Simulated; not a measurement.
Input

```yaml
crystal:
  lattice:
    - [2.8217593108, 0.0, 0.0]
    - [-1.4108796554, 2.4437152466, 0.0]
    - [0.0, 0.0, 4.7639169128]
  atoms:
    - { symbol: Pd, position: [0.3333333333, 0.6666666667, 0.25], spin: 0.5 }
    - { symbol: Pd, position: [0.6666666667, 0.3333333333, 0.75], spin: 0.5 }
hamiltonian:
  xc: blyp
  pseudopotentials:
    kind: paw
    paw:
      Pd: "pseudopotentials/Pd.paw"
basis:
  ecutwfc: 420
  fft_grid_basis: typed
kpoints:
  mp_grid: { grid: [21, 21, 11], shift: [0, 0, 0] }
magnetization:
  spin_polarized: true
scf:
  occupations: { method: fermi_dirac, width: 0.05 }
```

Output

```
Engine: dft, aarch64-unknown-linux-gnu
Pseudopotentials: kind: paw
Pseudopotential: Pd, paw, valence charge 18, recommended cutoff 420 eV (normal) 
Functional definition: BLYP
  parameter beta = 0.0042
  parameter a = 0.04918
  parameter b = 0.132
  parameter c = 0.2533
  parameter d = 0.349
  exchange = b88_x(beta = beta)
  correlation = lyp_c(a = a, b = b, c = c, d = d)
Crystal: 2 atoms, lattice volume = 32.850 Å³
Basis set: ecut = 420 eV, 651 PW (Γ), exchange–correlation on 40×40×64 points (8 copies of the dense FFT grid, shifted against one another)
Bands: 23, of which v1, the nominal top of the filled ones, is band 18 counted from 1 (17 counted from 0)
Symmetry: 24 space group operations
Space group: P63/mmc (ITA 194), of the structure as read, at distance tolerance 3.2e-5 Å
Magnetic group: BNS 194.263 (UNI 1493), of the structure as read, at distance tolerance 3.2e-5 Å
k-points: 288 of 4851
Non-local potential: Pd, projectors of the file, l = 0: 2, l = 1: 2, l = 2: 2, l = 3: 1
PAW form: soft (Blöchl's): semilocal exchange-correlation on the pseudo side does not see the compensation charge
PAW frozen core: Pd, regenerated for the run's functional, and the local potential with it (the file was generated under x = pbe(κ = 0.804, μ = 0.2195149727645171), c = pbe(β = 0.06672455060314922))
PAW one-centre angular grid: Pd, 590 points (default); XC on 64 Gauss nodes
Initial density: superposition of atomic densities (chi_scale 0.1, normalization cell)
Starting moments: Σ|m| = 1 μB on 2 of 2 sites
Initial wavefunctions: pseudopotential atomic-orbital guess
Functional: x = b88, c = lyp
SCF iter   1: F=—  HF=-13976.961161 eV  |F-HF|=—  |Δ(HF+E_count)|=         —  Δρ=7.57e-2 (↑7.57e-2 ↓6.66e-2)  dr2=6.91e0  dr2_m=2.00e-2  M=0.792 μB ∫|m|=0.813 μB  β_m=0.30  ethr=3.10e-3  ⟨swp⟩=5.2  Hψ=57759  notcnv=0
spin=Collinear: Kerker preconditioning applied to the charge; magnetization (m = ρ↑ − ρ↓) channel mixes plain (no charge-response kernel on spin).
SCF iter   2: F=—  HF=-13975.696505 eV  |F-HF|=—  |Δ(HF+E_count)|=    1.26e0  Δρ=4.18e-2 (↑4.18e-2 ↓3.73e-2)  dr2=2.12e0  dr2_m=1.06e-2  M=0.777 μB ∫|m|=0.804 μB  β_m=0.30  ethr=3.10e-3  ⟨swp⟩=2.3  Hψ=26128  notcnv=0  defer=181
spin-set hold released at iteration 2 (site moments show no strong build): the magnetisation degrees of freedom join the quasi-Newton model from the next iteration; the mixer history was kept
SCF iter   3: F=—  HF=-13975.149010 eV  |F-HF|=—  |Δ(HF+E_count)|=   5.47e-1  Δρ=1.64e-2 (↑1.18e-2 ↓1.64e-2)  dr2=9.69e-2  dr2_m=7.87e-3  M=0.735 μB ∫|m|=0.769 μB  β_m=0.30  ethr=3.10e-3  ⟨swp⟩=2.1  Hψ=21931  notcnv=0  defer=181
SCF iter   4: F=—  HF=-13975.140056 eV  |F-HF|=—  |Δ(HF+E_count)|=   8.95e-3  Δρ=5.88e-3 (↑5.06e-3 ↓5.88e-3)  dr2=4.19e-3  dr2_m=7.44e-3  M=0.722 μB ∫|m|=0.752 μB  β_m=0.52  ethr=2.69e-4  ⟨swp⟩=2.0  Hψ=29717  notcnv=0  defer=230
SCF iter   5: F=—  HF=-13975.144155 eV  |F-HF|=—  |Δ(HF+E_count)|=   4.10e-3  Δρ=3.51e-3 (↑2.93e-3 ↓3.51e-3)  dr2=1.07e-3  dr2_m=2.65e-3  M=0.701 μB ∫|m|=0.736 μB  β_m=0.76  ethr=1.16e-5  ⟨swp⟩=1.6  Hψ=15851  notcnv=0  defer=230
SCF iter   6: F=—  HF=-13975.146209 eV  |F-HF|=—  |Δ(HF+E_count)|=   2.05e-3  Δρ=6.83e-4 (↑6.83e-4 ↓5.40e-4)  dr2=6.03e-5  dr2_m=9.35e-5  M=0.665 μB ∫|m|=0.705 μB  β_m=0.88  ethr=2.97e-6  ⟨swp⟩=2.5  Hψ=23240  notcnv=0  defer=230
SCF iter   7: F=—  HF=-13975.146333 eV  |F-HF|=—  |Δ(HF+E_count)|=   1.24e-4  Δρ=2.98e-4 (↑2.44e-4 ↓2.98e-4)  dr2=3.40e-6  dr2_m=2.13e-5  M=0.649 μB ∫|m|=0.686 μB  β_m=0.94  ethr=1.67e-7  ⟨swp⟩=2.0  Hψ=18185  notcnv=0  defer=230
SCF iter   8: F=—  HF=-13975.146354 eV  |F-HF|=—  |Δ(HF+E_count)|=   2.18e-5  Δρ=1.30e-4 (↑9.57e-5 ↓1.30e-4)  dr2=2.07e-6  dr2_m=3.29e-6  M=0.637 μB ∫|m|=0.673 μB  β_m=0.97  ethr=9.45e-9  ⟨swp⟩=2.1  Hψ=23544  notcnv=0  defer=230
SCF iter   9: F=—  HF=-13975.146360 eV  |F-HF|=—  |Δ(HF+E_count)|=   5.37e-6  Δρ=3.21e-5 (↑3.21e-5 ↓2.56e-5)  dr2=6.34e-7  dr2_m=7.04e-8  M=0.630 μB ∫|m|=0.665 μB  β_m=0.99  ethr=5.76e-9  ⟨swp⟩=2.4  Hψ=23154  notcnv=0  defer=230
SCF iter  10: F=—  HF=-13975.146360 eV  |F-HF|=—  |Δ(HF+E_count)|=   5.01e-7  Δρ=6.10e-6 (↑4.42e-6 ↓6.10e-6)  dr2=2.63e-8  dr2_m=1.20e-9  M=0.629 μB ∫|m|=0.664 μB  β_m=0.99  ethr=2.78e-10  ⟨swp⟩=1.0  Hψ=33358  notcnv=0
SCF iter  11: F=-13975.146360 eV  HF=-13975.146360 eV  |F-HF|=8.29e-10  |Δ(HF+E_count)|=   1.40e-8  Δρ=1.70e-6 (↑1.24e-6 ↓1.70e-6)  dr2=1.49e-9  dr2_m=2.15e-10  M=0.629 μB ∫|m|=0.664 μB  ethr=7.30e-11  ⟨swp⟩=2.0  Hψ=25020  notcnv=0
SCF 1 converged in 11 iterations: F = -13975.146360 eV  dr2 = 1.49e-9
SCF converged after 11 iterations
Magnetization: 0.6291 μB (18.3145 up, 17.6855 down)
Absolute magnetization: 0.6641 μB (∫|ρ↑−ρ↓|, with the PAW one-centre terms)
Spin contamination: 0.0018 ħ² per cell (⟨S²⟩ above its minimum at these occupations)
Per-site moments (μB) at R_I (Å): [(0.3220117419681694, 1.1639757157245123), (0.32201174196816923, 1.1639757157245123)]
Free energy (F): -13975.146360 eV
Harris-Foulkes:  -13975.146360 eV  (|F-HF|=8.29e-10)
Internal energy: -13975.110027 eV  (E = F + TS)
E sigma→0 (E₀):  -13975.128194 eV
Entropy (-TS):   -0.036333 eV (-18.167 meV/atom)
Fermi energy:    17.590803 eV
--- Per-component energies (eV) ---
  E_band       = -338.939476
  E_kinetic    = 1026.267670
  E_local      = -3804.922952  (includes V_loc(G=0)·N_el)
  E_nonlocal   = 432.345774
  E_hartree    = 1538.096900
  E_xc         = -330.686949
  E_vxc        = -414.037002  (∫ρ·V_xc dr)
  E_paw        = -7536.244850  (= ΣΔE_a)
  E_vpaw       = -654.785960  (= ΣTr[D̂ρ^β])
  E_aug_tail   = 0.000342  (compensation charges beyond the density's cutoff)
  E_ewald      = -5300.139617
  E_core_change = 0.173656  (= ΣΔE_core)
  E_smearing   = -0.036333  (= −TS)
  E_closure    = 0.000000  (closes the sum)
  Σ components = -13975.146360   (vs F -13975.146360, Δ=0.00e0)
```

Cost: the run behind this (2 atoms in its input) took 13 s of wall time on 2 threads of Arm Neoverse V1. The host was shared, so the time is rough. The program was a development build.
